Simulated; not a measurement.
Crystal: Ti, fcc type, 1 atom in the cell.

Theory: r²SCAN, all-electron LAPW, point nucleus.

k-mesh 14×14×14 Γ-centred; Fermi–Dirac smearing of 0.1 eV; no spin polarisation.

The fit to the energies gives V₀ = 17.394 Å³/atom (a₀ = 4.113 Å), B₀ = 111 GPa, B₀′ = 3.33.

Q: What pressure does the program print at V = 16.005 Å³/atom, and how far above the lowest computed point (V = 17.570 Å³/atom) does the energy lie?

A: 10.60 GPa and 42.81 meV/atom. All points:

```csv
V (Å³/atom),a (Å),E − E(min) (meV/atom),P (GPa)
16.005,4.0004,42.81,10.60
16.527,4.0434,15.56,6.20
17.048,4.0855,1.88,2.32
17.570,4.1268,0.00,-1.10
18.092,4.1673,8.58,-4.10
```

This cubic structure is a model: it isn't the usual form of the substance at ambient conditions, and such phases are metastable or hypothetical. The k-mesh is modest, so these values aren't fully converged in k.
